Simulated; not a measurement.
# MoC: what the smearing changes

How much do the results for MoC depend on the smearing?

Program: an electronic-structure code. Level of theory: DFT, PBE, all-electron LAPW, scalar-relativistic. These are calculated values, not measurements.

1 further run of the same task is left out (set aside as unsound or not needed).

### Step 1. The starting structure

The structure is cubic, space group Fm-3m (No. 225). Conventional cell: a = 4.368 Å, b = 4.368 Å, c = 4.368 Å, α = 90.00°, β = 90.00°, γ = 90.00°. Around Mo (site symmetry m-3m) lie 6 C at 2.18 Å. C (site symmetry m-3m) has 6 Mo at 2.18 Å as nearest neighbours.

Coordinates:

```cif
data_structure
_symmetry_space_group_name_H-M 'Fm-3m'
_symmetry_Int_Tables_number 225
_cell_length_a 4.3679
_cell_length_b 4.3679
_cell_length_c 4.3679
_cell_angle_alpha 90.000
_cell_angle_beta 90.000
_cell_angle_gamma 90.000
_cell_volume 83.33
loop_
_atom_site_label
_atom_site_type_symbol
_atom_site_symmetry_multiplicity
_atom_site_Wyckoff_symbol
_atom_site_fract_x
_atom_site_fract_y
_atom_site_fract_z
_atom_site_occupancy
Mo1 Mo 4 a 0.00000 0.00000 0.00000 1
C1 C 4 b 0.50000 0.00000 0.00000 1
```

The file gives the conventional cell by its symmetry; the runs use the cell typed in the input.

The cell was relaxed by PAW from a hypothetical start (rocksalt type); it needn't be the stable phase of this composition.

Atoms are numbered in the order of the input: Mo1, C2.

### Step 2. With Gaussian smearing of 0.2 eV

input.yaml

```yaml
crystal:
  lattice:
    - [0.0, 2.1839327113, 2.1839327113]
    - [2.1839327113, 0.0, 2.1839327113]
    - [2.1839327113, 2.1839327113, 0.0]
  atoms:
    - { symbol: Mo, position: [0.0, 0.0, 0.0] }
    - { symbol: C, position: [0.5, 0.5, 0.5] }
kpoints:
  mp_grid: { grid: [16, 16, 16] }
scf:
  occupations: { method: gaussian, width: 0.2 }
hamiltonian:
  xc: pbe
  pseudopotentials: { kind: all_electron, lapw: { basis_error: 0.00025 } }
output:
  forces: true
  stress: true
  eigenvalues: true
```

Standard output, cut to the lines that bear on the results:

```text
LAPW: plane waves up to 9.686 Å⁻¹, error target 2.5e-4 eV per atom; small_component_spin mean_spin; C in spheres of 0.956 Å, 6 of its electrons in bands, Dirac shells []; Mo in spheres of 1.228 Å, 32 of its electrons in bands, Dirac shells []
[...]
Pseudopotentials: kind: all_electron
Pseudopotential: Mo, LAPW, valence charge 32, Koelling and Harmon's equation, gaussian nucleus
Pseudopotential: C, LAPW, valence charge 6, Koelling and Harmon's equation, gaussian nucleus
Functional definition: PBE
[...]
Crystal: 2 atoms, lattice volume = 20.833 Å³
Basis set: ecut = 357.4554532776394 eV, 331 PW (Γ), exchange–correlation at level 2
Bands: 23, of which v1, the nominal top of the filled ones, is band 19 counted from 1 (18 counted from 0)
Symmetry: 48 space group operations
Space group: Fm-3m (ITA 225), of the structure as read, at distance tolerance 2.8e-5 Å
k-points: 145 of 4096
[...]
SCF iter   1: F=—  HF=-111218.015844 eV  |F-HF|=—  |Δ(HF+E_count)|=         —  Δρ=1.90e-1  dr2=9.32e0  ethr=2.45e-2  ⟨swp⟩=2.0  Hψ=38804  notcnv=0
[...]
the basis was enlarged: its passes take 273.6 KiB over the memory plan, 1 of 1 planned eigensolver slots
[...]
SCF iter  10: F=-111214.389823 eV  HF=-111214.389823 eV  |F-HF|=8.47e-8  |Δ(HF+E_count)|=   1.75e-7  Δρ=1.46e-5  dr2=5.95e-8  ethr=1.73e-9  ⟨swp⟩=2.0  Hψ=10958  notcnv=0
[...]
SCF converged after 10 iterations
Free energy (F): -111214.389823 eV
[...]
E sigma→0 (E₀):  -111214.377351 eV
Entropy (-TS):   -0.024945 eV (-12.472 meV/atom)
Fermi energy:    22.148957 eV
[...]
--- Forces (eV/Å), atoms counted from 1 ---
  atom   1  Mo     0.00000000     0.00000000    -0.00000000
  atom   2  C      0.00000000    -0.00000000     0.00000000
[...]
--- Stress (GPa, compression-positive) ---
       -0.073634       0.000000       0.000000
        0.000000      -0.073634      -0.000000
        0.000000      -0.000000      -0.073634
  P = ⅓ Tr σ = -0.0736 GPa (-0.736 kbar)
--- Band table (eV; the first three rows and the last of 145) ---
[...]
```

It took 22 s on 1 thread, shared host.

This run gives: pressure -0.07 GPa; no gap.

### Step 3. With Fermi–Dirac smearing of 0.01 eV

Changes to input.yaml since step 2:

```diff
@@ -11,3 +11,3 @@
 scf:
-  occupations: { method: gaussian, width: 0.2 }
+  occupations: { method: fermi_dirac, width: 0.01 }
 hamiltonian:
```

Standard output, cut to the lines that bear on the results:

```text
LAPW: plane waves up to 9.686 Å⁻¹, error target 2.5e-4 eV per atom; small_component_spin mean_spin; C in spheres of 0.956 Å, 6 of its electrons in bands, Dirac shells []; Mo in spheres of 1.228 Å, 32 of its electrons in bands, Dirac shells []
[...]
[... 4 set-up lines as earlier in the session ...]
[...]
Crystal: 2 atoms, lattice volume = 20.833 Å³
Basis set: ecut = 357.4554532776394 eV, 331 PW (Γ), exchange–correlation at level 2
Bands: 23, of which v1, the nominal top of the filled ones, is band 19 counted from 1 (18 counted from 0)
[... 2 set-up lines as earlier in the session ...]
k-points: 145 of 4096
[...]
SCF iter   1: F=—  HF=-111218.003972 eV  |F-HF|=—  |Δ(HF+E_count)|=         —  Δρ=1.90e-1  dr2=9.31e0  ethr=2.45e-2  ⟨swp⟩=2.0  Hψ=38806  notcnv=0
[...]
the basis was enlarged: its passes take 248.9 KiB over the memory plan, 1 of 1 planned eigensolver slots
[...]
SCF iter  10: F=-111214.377394 eV  HF=-111214.377394 eV  |F-HF|=2.00e-8  |Δ(HF+E_count)|=   1.34e-7  Δρ=8.06e-6  dr2=1.70e-8  ethr=1.40e-9  ⟨swp⟩=2.0  Hψ=10902  notcnv=0
[...]
SCF converged after 10 iterations
Free energy (F): -111214.377394 eV
[...]
E sigma→0 (E₀):  -111214.377225 eV
Entropy (-TS):   -0.000339 eV (-0.170 meV/atom)
Fermi energy:    22.163571 eV
[...]
--- Forces (eV/Å), atoms counted from 1 ---
  atom   1  Mo    -0.00000000    -0.00000000     0.00000000
  atom   2  C      0.00000000     0.00000000    -0.00000000
[...]
--- Stress (GPa, compression-positive) ---
       -0.240981       0.000000      -0.000000
        0.000000      -0.240981       0.000000
       -0.000000       0.000000      -0.240981
  P = ⅓ Tr σ = -0.2410 GPa (-2.410 kbar)
--- Band table (eV; the first three rows and the last of 145) ---
[...]
```

Wall time 21 s (1 thread, shared host).

This run gives: pressure -0.24 GPa; no gap.

### Step 4. With cold smearing of 0.15 eV

Changes to input.yaml since step 3:

```diff
@@ -11,3 +11,3 @@
 scf:
-  occupations: { method: fermi_dirac, width: 0.01 }
+  occupations: { method: cold, width: 0.15 }
 hamiltonian:
```

Standard output, cut to the lines that bear on the results:

```text
LAPW: plane waves up to 9.686 Å⁻¹, error target 2.5e-4 eV per atom; small_component_spin mean_spin; C in spheres of 0.956 Å, 6 of its electrons in bands, Dirac shells []; Mo in spheres of 1.228 Å, 32 of its electrons in bands, Dirac shells []
[...]
[... 4 set-up lines as earlier in the session ...]
[...]
Crystal: 2 atoms, lattice volume = 20.833 Å³
Basis set: ecut = 357.4554532776394 eV, 331 PW (Γ), exchange–correlation at level 2
Bands: 23, of which v1, the nominal top of the filled ones, is band 19 counted from 1 (18 counted from 0)
[... 2 set-up lines as earlier in the session ...]
k-points: 145 of 4096
[...]
SCF converged after 10 iterations
Stability not checked: this state was not tested for a lower state beside it, because cold or Methfessel-Paxton smearing, or corrected tetrahedra, fill the levels in a way that the test cannot read (fill_not_monotonic; see scf.lower_state_search)
Free energy (F): -111214.377811 eV
[...]
E sigma→0 (E₀):  -111214.376860 eV
Entropy (-TS):   -0.002852 eV (-1.426 meV/atom)
Fermi energy:    22.164574 eV
[...]
--- Forces (eV/Å), atoms counted from 1 ---
  atom   1  Mo    -0.00000000     0.00000000    -0.00000000
  atom   2  C      0.00000000    -0.00000000    -0.00000000
[...]
--- Stress (GPa, compression-positive) ---
       -0.196163       0.000000      -0.000000
        0.000000      -0.196163       0.000000
       -0.000000       0.000000      -0.196163
  P = ⅓ Tr σ = -0.1962 GPa (-1.962 kbar)
--- Band table (eV; the first three rows and the last of 145) ---
[...]
```

Run time: 20 s. Hardware: 1 thread, shared host.

Read from it: pressure -0.20 GPa; no gap.

### Step 5. With Methfessel–Paxton smearing of 0.2 eV

Changes to input.yaml since step 4:

```diff
@@ -11,3 +11,3 @@
 scf:
-  occupations: { method: cold, width: 0.15 }
+  occupations: { method: methfessel_paxton, width: 0.2 }
 hamiltonian:
```

Standard output, cut to the lines that bear on the results:

```text
LAPW: plane waves up to 9.686 Å⁻¹, error target 2.5e-4 eV per atom; small_component_spin mean_spin; C in spheres of 0.956 Å, 6 of its electrons in bands, Dirac shells []; Mo in spheres of 1.228 Å, 32 of its electrons in bands, Dirac shells []
[...]
[... 4 set-up lines as earlier in the session ...]
[...]
Crystal: 2 atoms, lattice volume = 20.833 Å³
Basis set: ecut = 357.4554532776394 eV, 331 PW (Γ), exchange–correlation at level 2
Bands: 23, of which v1, the nominal top of the filled ones, is band 19 counted from 1 (18 counted from 0)
[... 2 set-up lines as earlier in the session ...]
k-points: 145 of 4096
[...]
SCF converged after 10 iterations
Stability not checked: this state was not tested for a lower state beside it, because cold or Methfessel-Paxton smearing, or corrected tetrahedra, fill the levels in a way that the test cannot read (fill_not_monotonic; see scf.lower_state_search)
Free energy (F): -111214.377260 eV
[...]
E sigma→0 (E₀):  -111214.376880 eV
Entropy (-TS):   -0.001519 eV (-0.759 meV/atom)
Fermi energy:    22.160094 eV
[...]
--- Forces (eV/Å), atoms counted from 1 ---
  atom   1  Mo    -0.00000000     0.00000000    -0.00000000
  atom   2  C      0.00000000     0.00000000     0.00000000
[...]
--- Stress (GPa, compression-positive) ---
       -0.205037       0.000000       0.000000
        0.000000      -0.205037       0.000000
        0.000000       0.000000      -0.205037
  P = ⅓ Tr σ = -0.2050 GPa (-2.050 kbar)
--- Band table (eV; the first three rows and the last of 145) ---
[...]
```

Wall time 21 s (1 thread, shared host).

Read from it: pressure -0.21 GPa; no gap.

### Step 6. With tetrahedron filling

Changes to input.yaml since step 5:

```diff
@@ -11,3 +11,3 @@
 scf:
-  occupations: { method: methfessel_paxton, width: 0.2 }
+  occupations: { method: tetrahedron }
 hamiltonian:
```

Standard output, cut to the lines that bear on the results:

```text
Warning: output.forces, output.stress, relax.cell or npt_langevin: where a Kohn–Sham band that disperses or a degenerate level is filled in part under the method tetrahedron, the forces or the stress that this run publishes need not agree with its energy (scf.occupations.method in the [...]
LAPW: plane waves up to 9.686 Å⁻¹, error target 2.5e-4 eV per atom; small_component_spin mean_spin; C in spheres of 0.956 Å, 6 of its electrons in bands, Dirac shells []; Mo in spheres of 1.228 Å, 32 of its electrons in bands, Dirac shells []
[...]
[... 4 set-up lines as earlier in the session ...]
[...]
davidson cushion auto → on  (no smearing: the cushion is to keep the highest requested band from converging to the state above it; pin scf.eigensolver.cushion to override)
Crystal: 2 atoms, lattice volume = 20.833 Å³
[...]
the basis was enlarged: its passes take 273.6 KiB over the memory plan, 1 of 1 planned eigensolver slots
[...]
SCF iter  10: F=-111214.378697 eV  HF=-111214.378697 eV  |F-HF|=8.44e-8  |Δ(HF+E_count)|=   2.98e-6  Δρ=1.46e-5  dr2=5.93e-8  ethr=1.77e-9  ⟨swp⟩=2.0  Hψ=12035  notcnv=0
[...]
SCF converged after 10 iterations
Stability not checked: this state was not tested for a lower state beside it, because cold or Methfessel-Paxton smearing, or corrected tetrahedra, fill the levels in a way that the test cannot read (fill_not_monotonic; see scf.lower_state_search)
Free energy (F): -111214.378697 eV
[...]
E sigma→0 (E₀):  -111214.378697 eV
Entropy (-TS):   -0.000028 eV (-0.014 meV/atom)
Fermi energy:    22.140359 eV
[...]
--- Forces (eV/Å), atoms counted from 1 ---
  atom   1  Mo    -0.00000000     0.00000000    -0.00000000
  atom   2  C      0.00000000    -0.00000000     0.00000000
[...]
--- Stress (GPa, compression-positive) ---
       -0.208935      -0.000000       0.000000
       -0.000000      -0.208935      -0.000000
        0.000000      -0.000000      -0.208935
  P = ⅓ Tr σ = -0.2089 GPa (-2.089 kbar)
--- Band table (eV; the first three rows and the last of 145) ---
[...]
```

Run time: 23 s. Hardware: 1 thread, shared host.

### Step 7. All runs together

| smearing | energy from the first row (meV/atom) | SCF cycles, all passes | time |
| --- | --- | --- | --- |
| Gaussian smearing of 0.2 eV | 0.00 | 10 | 22 s |
| Fermi–Dirac smearing of 0.01 eV | 0.06 | 10 | 21 s |
| cold smearing of 0.15 eV | 0.25 | 10 | 20 s |
| Methfessel–Paxton smearing of 0.2 eV | 0.24 | 10 | 21 s |
| tetrahedron filling | -0.67 | 10 | 23 s |

Energies are those extrapolated to zero smearing.

### Step 8. Results

| quantity | value |
| --- | --- |
| largest change of energy from «Gaussian smearing of 0.2 eV» (zero smearing) | -0.7 meV/atom (tetrahedron filling) |
| pressure, lowest to highest (LAPW) | -0.24 to -0.07 GPa |

**Reading.** Across the runs the energy spans 0.9 meV/atom. The pressure spans 0.17 GPa (LAPW, the tetrahedron run left out, since its derivatives are unreliable).
